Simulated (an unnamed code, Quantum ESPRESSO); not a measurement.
# Band line-up of the BeTe/Ge(110) superlattice, 5 + 5 layers, a = 5.596 Å, part 3 of 7

How do the band edges meet in the BeTe/Ge(110) superlattice, 5 + 5 layers, a = 5.596 Å?

Quantum ESPRESSO 7.5; plane-wave DFT, LDA, GBRV ultrasoft pseudopotentials; cross-check by the unnamed code with PAW datasets.

So far. Step 3 (SCF with pw.x of bulk BeTe): The run needed 7 iterations to bring the estimated error under 1e-07 Ry.

## 7. Ground state of bulk Ge

System of this step: Ge, diamond at a = 5.596 Å. The structure is cubic, space group Fd-3m (No. 227). Conventional cell: a = 5.596 Å, b = 5.596 Å, c = 5.596 Å, α = 90.00°, β = 90.00°, γ = 90.00°. Nearest to Ge lie 4 Ge at 2.42 Å.

Input file b.in:

```
&control
  prefix = 'b'
  outdir = './out'
  pseudo_dir = './pseudo'
  calculation = 'scf'
  tprnfor = .true.
/
&system
  ibrav = 0
  nat = 4
  ntyp = 1
  ecutwfc = 40
  ecutrho = 200
  occupations = 'smearing'
  smearing = 'fd'
  degauss = 0.002
/
&electrons
  conv_thr = 1e-07
  mixing_beta = 0.5
  electron_maxstep = 120
/
ATOMIC_SPECIES
  Ge  72.6300  ge_lda_v1.4.uspp.F.UPF
CELL_PARAMETERS angstrom
  5.59600000000000 0.00000000000000 0.00000000000000
  0.00000000000000 3.95696954751992 0.00000000000000
  0.00000000000000 0.00000000000000 3.95696954751992
ATOMIC_POSITIONS crystal
  Ge  0.000000000000 0.000000000000 0.000000000000
  Ge  0.250000000000 0.500000000000 0.000000000000
  Ge  0.500000000000 0.500000000000 0.500000000000
  Ge  0.750000000000 0.000000000000 0.500000000000
K_POINTS automatic
  6 8 8 0 0 0
```

The run is started by

```console
> OMP_NUM_THREADS=1 mpirun -n 4 pw.x -nk 4 -in b.in > b.out
```

The log of the run:

```text
[banner, memory and clock lines left out]
Program PWSCF v.7.5 starts

          URL

     Found identity + ( -0.5000 -0.5000 -0.5000) symmetry
     This is a supercell, fractional translations are disabled
     Message from routine setup:
     using ibrav=0 with symmetry is DISCOURAGED, use correct ibrav instead

     G-vector sticks info

     bravais-lattice index     =            0
     lattice parameter (alat)  =      10.5749  a.u.
     unit-cell volume          =     591.2889 (a.u.)^3
     number of atoms/cell      =            4
     number of atomic types    =            1
     number of electrons       =        56.00
     number of Kohn-Sham states=           34
     kinetic-energy cutoff     =      40.0000  Ry
     charge density cutoff     =     200.0000  Ry
     scf convergence threshold =      1.0E-07
     mixing beta               =       0.5000
     number of iterations used =            8  plain     mixing
     Exchange-correlation=  SLA  PZ   NOGX NOGC
                           (   1   1   0   0   0   0   0)

     celldm(1)=  10.574907  celldm(2)=   0.000000  celldm(3)=   0.000000
     celldm(4)=   0.000000  celldm(5)=   0.000000  celldm(6)=   0.000000

     crystal axes: (cart. coord. in units of alat)
               a(1) = (   1.000000   0.000000   0.000000 )
               a(2) = (   0.000000   0.707107   0.000000 )
               a(3) = (   0.000000   0.000000   0.707107 )

     reciprocal axes: (cart. coord. in units 2 pi/alat)
               b(1) = (  1.000000  0.000000  0.000000 )
               b(2) = (  0.000000  1.414214  0.000000 )
               b(3) = (  0.000000  0.000000  1.414214 )

     PseudoPot. # 1 for Ge read from file:
     ./pseudo/ge_lda_v1.4.uspp.F.UPF
     Pseudo is Ultrasoft + core correction, Zval = 14.0
     Generated by new atomic code, or converted to UPF format
     Using radial grid of  873 points,  6 beta functions with:
                l(1) =   0
                l(2) =   0
                l(3) =   1
                l(4) =   1
                l(5) =   2
                l(6) =   2
     Q(r) pseudized with  8 coefficients,  rinner =    1.400   1.400   1.400
                                                       1.400   1.400

     atomic species   valence    mass     pseudopotential
     Ge               14.00    72.63000     Ge( 1.00)

      8 Sym. Ops. (no inversion) found

   Cartesian axes

     site n.     atom                  positions (alat units)
         1        Ge     tau(   1) = (   0.0000000   0.0000000   0.0000000  )
         2        Ge     tau(   2) = (   0.2500000   0.3535534   0.0000000  )
         3        Ge     tau(   3) = (   0.5000000   0.3535534   0.3535534  )
         4        Ge     tau(   4) = (   0.7500000   0.0000000   0.3535534  )

     number of k points=    60  Fermi-Dirac smearing, width (Ry)=  0.0020
                       cart. coord. in units 2pi/alat
        k(    1) = (   0.0000000   0.0000000   0.0000000), wk =   0.0052083
        k(    2) = (   0.0000000   0.0000000   0.1767767), wk =   0.0208333
        k(    3) = (   0.0000000   0.0000000   0.3535534), wk =   0.0208333
        k(    4) = (   0.0000000   0.0000000   0.5303301), wk =   0.0208333
        k(    5) = (   0.0000000   0.0000000  -0.7071068), wk =   0.0104167
        k(    6) = (   0.0000000   0.1767767   0.1767767), wk =   0.0208333
        k(    7) = (   0.0000000   0.1767767   0.3535534), wk =   0.0416667
        k(    8) = (   0.0000000   0.1767767   0.5303301), wk =   0.0416667
        k(    9) = (   0.0000000   0.1767767  -0.7071068), wk =   0.0208333
        k(   10) = (   0.0000000   0.3535534   0.3535534), wk =   0.0208333
        k(   11) = (   0.0000000   0.3535534   0.5303301), wk =   0.0416667
        k(   12) = (   0.0000000   0.3535534  -0.7071068), wk =   0.0208333
        k(   13) = (   0.0000000   0.5303301   0.5303301), wk =   0.0208333
        k(   14) = (   0.0000000   0.5303301  -0.7071068), wk =   0.0208333
        k(   15) = (   0.0000000  -0.7071068  -0.7071068), wk =   0.0052083
        k(   16) = (   0.1666667   0.0000000   0.0000000), wk =   0.0104167
        k(   17) = (   0.1666667   0.0000000   0.1767767), wk =   0.0416667
        k(   18) = (   0.1666667   0.0000000   0.3535534), wk =   0.0416667
        k(   19) = (   0.1666667   0.0000000   0.5303301), wk =   0.0416667
        k(   20) = (   0.1666667   0.0000000  -0.7071068), wk =   0.0208333
        k(   21) = (   0.1666667   0.1767767   0.1767767), wk =   0.0416667
        k(   22) = (   0.1666667   0.1767767   0.3535534), wk =   0.0833333
        k(   23) = (   0.1666667   0.1767767   0.5303301), wk =   0.0833333
        k(   24) = (   0.1666667   0.1767767  -0.7071068), wk =   0.0416667
        k(   25) = (   0.1666667   0.3535534   0.3535534), wk =   0.0416667
        k(   26) = (   0.1666667   0.3535534   0.5303301), wk =   0.0833333
        k(   27) = (   0.1666667   0.3535534  -0.7071068), wk =   0.0416667
        k(   28) = (   0.1666667   0.5303301   0.5303301), wk =   0.0416667
        k(   29) = (   0.1666667   0.5303301  -0.7071068), wk =   0.0416667
        k(   30) = (   0.1666667  -0.7071068  -0.7071068), wk =   0.0104167
        k(   31) = (   0.3333333   0.0000000   0.0000000), wk =   0.0104167
        k(   32) = (   0.3333333   0.0000000   0.1767767), wk =   0.0416667
        k(   33) = (   0.3333333   0.0000000   0.3535534), wk =   0.0416667
        k(   34) = (   0.3333333   0.0000000   0.5303301), wk =   0.0416667
        k(   35) = (   0.3333333   0.0000000  -0.7071068), wk =   0.0208333
        k(   36) = (   0.3333333   0.1767767   0.1767767), wk =   0.0416667
        k(   37) = (   0.3333333   0.1767767   0.3535534), wk =   0.0833333
        k(   38) = (   0.3333333   0.1767767   0.5303301), wk =   0.0833333
        k(   39) = (   0.3333333   0.1767767  -0.7071068), wk =   0.0416667
        k(   40) = (   0.3333333   0.3535534   0.3535534), wk =   0.0416667
        k(   41) = (   0.3333333   0.3535534   0.5303301), wk =   0.0833333
        k(   42) = (   0.3333333   0.3535534  -0.7071068), wk =   0.0416667
        k(   43) = (   0.3333333   0.5303301   0.5303301), wk =   0.0416667
        k(   44) = (   0.3333333   0.5303301  -0.7071068), wk =   0.0416667
        k(   45) = (   0.3333333  -0.7071068  -0.7071068), wk =   0.0104167
        k(   46) = (  -0.5000000   0.0000000   0.0000000), wk =   0.0052083
        k(   47) = (  -0.5000000   0.0000000   0.1767767), wk =   0.0208333
        k(   48) = (  -0.5000000   0.0000000   0.3535534), wk =   0.0208333
        k(   49) = (  -0.5000000   0.0000000   0.5303301), wk =   0.0208333
[...]
-16.2153 -16.2082 -16.2000 -16.1992 -16.1786 -16.1464 -16.1289 -16.1202
   -16.0234 -16.0217 -16.0193 -16.0078  -1.8654  -1.1422   0.3353   1.1789
     3.9780   4.6069   5.5855   5.9220   9.9336  11.2292  11.7340  13.2479
    13.5536  15.2423

          k = 0.3333 0.5303-0.7071 (  2510 PWs)   bands (ev):

   -16.4066 -16.4066 -16.3956 -16.3956 -16.2922 -16.2921 -16.2318 -16.2317
   -16.2171 -16.2171 -16.1861 -16.1861 -16.1673 -16.1673 -16.1299 -16.1298
   -16.0215 -16.0215 -16.0115 -16.0114  -1.2107  -1.2106   0.4162   0.4163
     4.3313   4.3313   5.4320   5.4320  10.4605  10.4605  12.3832  12.3832
    14.1975  14.1976

          k = 0.3333-0.7071-0.7071 (  2512 PWs)   bands (ev):

   -16.4027 -16.4027 -16.4027 -16.4027 -16.2660 -16.2660 -16.2660 -16.2660
   -16.1927 -16.1927 -16.1927 -16.1927 -16.1535 -16.1535 -16.1535 -16.1535
   -16.0144 -16.0144 -16.0144 -16.0143  -0.3984  -0.3984  -0.3984  -0.3983
     4.6985   4.6985   4.6985   4.6985  11.2394  11.2394  11.2394  11.2394
    15.2204  15.2204

          k =-0.5000 0.0000 0.0000 (  2566 PWs)   bands (ev):

   -16.3741 -16.3741 -16.3740 -16.3740 -16.3614 -16.3613 -16.2766 -16.2765
   -16.2390 -16.2390 -16.1801 -16.1801 -16.1027 -16.1026 -16.0555 -16.0555
   -16.0541 -16.0541 -16.0540 -16.0540  -3.4424  -3.4423   3.8114   3.8114
     6.4714   6.4714   6.4714   6.4714   9.5004   9.5005  11.3126  11.3126
    14.5100  14.5100

          k =-0.5000 0.0000 0.1768 (  2562 PWs)   bands (ev):

   -16.3838 -16.3838 -16.3751 -16.3750 -16.3481 -16.3480 -16.2753 -16.2752
   -16.2429 -16.2429 -16.1734 -16.1733 -16.1059 -16.1058 -16.0764 -16.0763
   -16.0515 -16.0514 -16.0382 -16.0381  -3.3259  -3.3258   3.3831   3.3831
     6.2455   6.2455   6.5531   6.5531  10.1201  10.1201  11.5673  11.5673
    13.6331  13.6331

          k =-0.5000 0.0000 0.3536 (  2514 PWs)   bands (ev):

   -16.3890 -16.3890 -16.3776 -16.3775 -16.3349 -16.3348 -16.2724 -16.2723
   -16.2538 -16.2538 -16.1542 -16.1541 -16.1127 -16.1126 -16.0958 -16.0958
   -16.0463 -16.0462 -16.0317 -16.0316  -2.9985  -2.9985   2.3233   2.3233
     6.3095   6.3096   6.7686   6.7686  10.2010  10.2011  11.9012  11.9012
    13.3740  13.3740

          k =-0.5000 0.0000 0.5303 (  2518 PWs)   bands (ev):

   -16.3851 -16.3850 -16.3799 -16.3798 -16.3323 -16.3323 -16.2697 -16.2696
   -16.2652 -16.2651 -16.1308 -16.1308 -16.1186 -16.1185 -16.1073 -16.1073
   -16.0421 -16.0420 -16.0354 -16.0353  -2.5610  -2.5609   1.2629   1.2629
     6.7620   6.7620   7.0181   7.0182   9.3188   9.3188  12.1430  12.1431
    12.6289  12.6289

          k =-0.5000 0.0000-0.7071 (  2520 PWs)   bands (ev):

   -16.3808 -16.3807 -16.3804 -16.3804 -16.3352 -16.3352 -16.2694 -16.2693
   -16.2686 -16.2685 -16.1217 -16.1215 -16.1208 -16.1207 -16.1080 -16.1079
   -16.0405 -16.0404 -16.0401 -16.0401  -2.3160  -2.3160   0.7888   0.7888
     7.1347   7.1347   7.1351   7.1351   8.7372   8.7372  12.3254  12.3254
    12.3258  12.3258

          k =-0.5000 0.1768 0.1768 (  2540 PWs)   bands (ev):

   -16.3854 -16.3854 -16.3826 -16.3826 -16.3361 -16.3361 -16.2746 -16.2745
   -16.2438 -16.2438 -16.1686 -16.1685 -16.1099 -16.1099 -16.0904 -16.0903
   -16.0438 -16.0437 -16.0344 -16.0344  -3.2086  -3.2086   3.1316   3.1316
     5.6094   5.6094   6.9094   6.9094  10.9093  10.9094  11.4396  11.4396
    13.2015  13.2015

          k =-0.5000 0.1768 0.3536 (  2536 PWs)   bands (ev):

   -16.3906 -16.3906 -16.3860 -16.3859 -16.3220 -16.3219 -16.2724 -16.2723
   -16.2477 -16.2476 -16.1543 -16.1542 -16.1187 -16.1187 -16.1094 -16.1093
   -16.0365 -16.0364 -16.0300 -16.0299  -2.8782  -2.8781   2.2795   2.2795
     5.3756   5.3757   7.1186   7.1187  10.6426  10.6426  12.0633  12.0633
    13.3486  13.3486

          k =-0.5000 0.1768 0.5303 (  2524 PWs)   bands (ev):

   -16.3912 -16.3911 -16.3857 -16.3857 -16.3194 -16.3194 -16.2677 -16.2676
   -16.2541 -16.2540 -16.1384 -16.1383 -16.1236 -16.1236 -16.1208 -16.1208
   -16.0330 -16.0330 -16.0312 -16.0311  -2.4339  -2.4339   1.2782   1.2782
     5.6868   5.6868   7.0801   7.0801  10.0003  10.0003  12.3361  12.3361
    12.7753  12.7753

          k =-0.5000 0.1768-0.7071 (  2520 PWs)   bands (ev):

   -16.3914 -16.3913 -16.3835 -16.3835 -16.3219 -16.3219 -16.2625 -16.2624
   -16.2597 -16.2596 -16.1348 -16.1347 -16.1281 -16.1280 -16.1166 -16.1166
   -16.0361 -16.0361 -16.0299 -16.0298  -2.1828  -2.1827   0.8111   0.8111
     5.9937   5.9937   6.8808   6.8808   9.8342   9.8342  12.0589  12.0589
    12.8728  12.8728

          k =-0.5000 0.3536 0.3536 (  2528 PWs)   bands (ev):

   -16.3985 -16.3984 -16.3903 -16.3903 -16.3066 -16.3066 -16.2660 -16.2659
   -16.2361 -16.2360 -16.1576 -16.1575 -16.1375 -16.1375 -16.1212 -16.1211
   -16.0273 -16.0272 -16.0241 -16.0241  -2.5363  -2.5362   1.9383   1.9384
     4.5583   4.5583   7.0282   7.0282  10.5310  10.5310  13.4246  13.4246
    13.7370  13.7370

          k =-0.5000 0.3536 0.5303 (  2518 PWs)   bands (ev):

   -16.4029 -16.4029 -16.3910 -16.3910 -16.3022 -16.3022 -16.2532 -16.2531
   -16.2306 -16.2305 -16.1680 -16.1680 -16.1450 -16.1450 -16.1255 -16.1255
   -16.0267 -16.0266 -16.0178 -16.0177  -2.0660  -2.0660   1.1997   1.1998
     4.5302   4.5302   6.5366   6.5366  10.6405  10.6405  12.6397  12.6397
    14.1124  14.1124

          k =-0.5000 0.3536-0.7071 (  2528 PWs)   bands (ev):

   -16.4039 -16.4038 -16.3909 -16.3908 -16.3019 -16.3019 -16.2463 -16.2462
   -16.2319 -16.2318 -16.1724 -16.1723 -16.1464 -16.1463 -16.1251 -16.1251
   -16.0274 -16.0273 -16.0159 -16.0158  -1.7893  -1.7893   0.7703   0.7703
     4.7173   4.7173   6.1824   6.1824  10.9907  10.9907  11.9384  11.9384
    14.4508  14.4508

          k =-0.5000 0.5303 0.5303 (  2508 PWs)   bands (ev):

   -16.4080 -16.4079 -16.3965 -16.3965 -16.2885 -16.2885 -16.2330 -16.2329
   -16.2044 -16.2043 -16.2017 -16.2016 -16.1636 -16.1635 -16.1332 -16.1331
   -16.0208 -16.0208 -16.0111 -16.0110  -1.5269  -1.5268   0.7726   0.7727
     4.1155   4.1155   5.7503   5.7503  11.2344  11.2344  13.1302  13.1302
    13.5675  13.5675

          k =-0.5000 0.5303-0.7071 (  2500 PWs)   bands (ev):

   -16.4085 -16.4084 -16.3992 -16.3992 -16.2804 -16.2803 -16.2262 -16.2262
   -16.2116 -16.2116 -16.1965 -16.1964 -16.1699 -16.1698 -16.1395 -16.1394
   -16.0182 -16.0182 -16.0098 -16.0097  -1.1608  -1.1607   0.3814   0.3815
     4.2023   4.2023   5.2871   5.2871  11.9484  11.9484  12.3443  12.3443
    14.2685  14.2685

          k =-0.5000-0.7071-0.7071 (  2512 PWs)   bands (ev):

   -16.4060 -16.4059 -16.4059 -16.4059 -16.2521 -16.2521 -16.2521 -16.2521
   -16.1972 -16.1971 -16.1971 -16.1970 -16.1628 -16.1627 -16.1627 -16.1626
   -16.0115 -16.0114 -16.0114 -16.0114  -0.3705  -0.3704  -0.3704  -0.3704
     4.5148   4.5148   4.5148   4.5148  12.9625  12.9625  12.9625  12.9626
    13.2617  13.2617

     the Fermi energy is     8.6510 ev

!    total energy              =    -852.34113757 Ry
     estimated scf accuracy    <       0.00000002 Ry
     smearing contrib. (-TS)   =      -0.00002209 Ry
     internal energy E=F+TS    =    -852.34111547 Ry

     The total energy is F=E-TS. E is the sum of the following terms:
     one-electron contribution =    -551.04223750 Ry
     hartree contribution      =     327.22925524 Ry
     xc contribution           =    -229.16296530 Ry
     ewald contribution        =    -399.36516791 Ry

     convergence has been achieved in   6 iterations

     Forces acting on atoms (cartesian axes, Ry/au):

     atom    1 type  1   force =     0.00000000    0.00000000    0.00000000
     atom    2 type  1   force =     0.00006014    0.00000000    0.00000000
     atom    3 type  1   force =     0.00000000    0.00000000    0.00000000
     atom    4 type  1   force =    -0.00006014    0.00000000    0.00000000

     Total force =     0.000085     Total SCF correction =     0.000132
     SCF correction compared to forces is large: reduce conv_thr to get better values

     XML data file, charge density, pseudopotentials, collected wavefunctions

```

Numbers from this step:

* free energy: -11596.6920 eV
* energy at zero smearing: -11596.6918 eV
* Fermi energy: 8.651 eV

(Part 3 of 7 ends here.)

[Logs are printed without paths, hosts, clocks, repeated set-up lines and the standing remarks that a program may print on its own settings, such as how far it seeks lower states.]

[Hosts, paths, dates, database ids (printed as entryN), source tags and the programs' standing remarks are cut or masked in the printed files.]

[Maps of the electrostatic potential energy from the unnamed code leave out the sawtooth potential of an applied field or a dipole correction, so their vacuum need not be flat; planar profiles and work functions include it.]
